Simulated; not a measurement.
**LuPO4 (zircon): a single-point run**

Wanted: a converged single-point run for LuPO4 (zircon), and a check of what comes out. The structure is shown as the input types it.

Computed with an electronic-structure code (DFT r2SCAN, scalar-relativistic, plane waves, PAW, unless a step's input says otherwise).

1 further run of the same task is left out (it didn't finish).

## Step 1: The structure to begin with

It takes space group I4_1/amd (No. 141, tetragonal). Conventional cell: a = 6.796 Å, b = 6.796 Å, c = 5.955 Å, α = 90.00°, β = 90.00°, γ = 90.00°. P (site symmetry -4m2) has 4 O at 1.54 Å as nearest neighbours. Lu (site symmetry -4m2) has 8 O at 2.26 to 2.34 Å as nearest neighbours. O (site symmetry m) is surrounded by 1 P at 1.54 Å.

Structure file:

```
CELL_PARAMETERS angstrom
-3.39806 3.39806 2.97733
3.39806 -3.39806 2.97733
3.39806 3.39806 -2.97733
ATOMIC_POSITIONS crystal
P 0.50000 0.50000 0.00000
P 0.25000 0.75000 0.50000
Lu 0.75000 0.25000 0.50000
Lu 0.00000 0.00000 0.00000
O 0.16131 0.33794 0.82337
O 0.58869 0.91206 0.67663
O 0.23543 0.91206 0.32337
O 0.51457 0.33794 0.17663
O 0.66206 0.83869 0.17663
O 0.08794 0.76457 0.67663
O 0.08794 0.41131 0.32337
O 0.66206 0.48543 0.82337
```

## Step 2: Running it

File input.yaml:

```yaml
crystal:
  lattice:
    - [-3.3980565643, 3.3980565643, 2.9773289889]
    - [3.3980565643, -3.3980565643, 2.9773289889]
    - [3.3980565643, 3.3980565643, -2.9773289889]
  atoms:
    - { symbol: P, position: [0.5, 0.5, 0.0] }
    - { symbol: P, position: [0.25, 0.75, 0.5] }
    - { symbol: Lu, position: [0.75, 0.25, 0.5] }
    - { symbol: Lu, position: [0.0, 0.0, 0.0] }
    - { symbol: O, position: [0.1613130999, 0.3379413949, 0.823371705] }
    - { symbol: O, position: [0.5886869001, 0.9120586051, 0.676628295] }
    - { symbol: O, position: [0.2354303101, 0.9120586051, 0.323371705] }
    - { symbol: O, position: [0.5145696899, 0.3379413949, 0.176628295] }
    - { symbol: O, position: [0.6620586051, 0.8386869001, 0.176628295] }
    - { symbol: O, position: [0.0879413949, 0.7645696899, 0.676628295] }
    - { symbol: O, position: [0.0879413949, 0.4113130999, 0.323371705] }
    - { symbol: O, position: [0.6620586051, 0.4854303101, 0.823371705] }
basis:
  ecutwfc: 500
  ecutrho_ratio: 4
kpoints:
  mp_grid: { grid: [4, 4, 4] }
hamiltonian:
  xc: r2scan
scf:
  occupations: { method: gaussian, width: 0.05 }
  convergence: { dr2_threshold: 1.0e-14 }
  max_iter: 100
output:
  forces: true
  stress: true
```

The run is started by

```bash
$ dft run input.yaml --threads 4 --pin off --max-ram 8192MiB --backend cpu --events-out ev --progress --plain --runs-dir out
```

What happens when this is run?

This run ends as converged. That alone doesn't make the input a sound one.

In the input, scf.convergence.dr2_threshold is 1.0e-14. What could go wrong: threshold needlessly tight. Once met, so tight a threshold does no harm; it costs cycles.

Run again and compare: delete scf.convergence.dr2_threshold (the default then holds).

Time and hardware: of two timed runs behind this (inputs of 12 atoms), the shorter needed 7.2 s of wall time and the longer 28 s, on 4 threads of Arm Neoverse V2. For example: r2SCAN single point, 28 s. The hosts were shared, so the times are rough. The program was a development build.
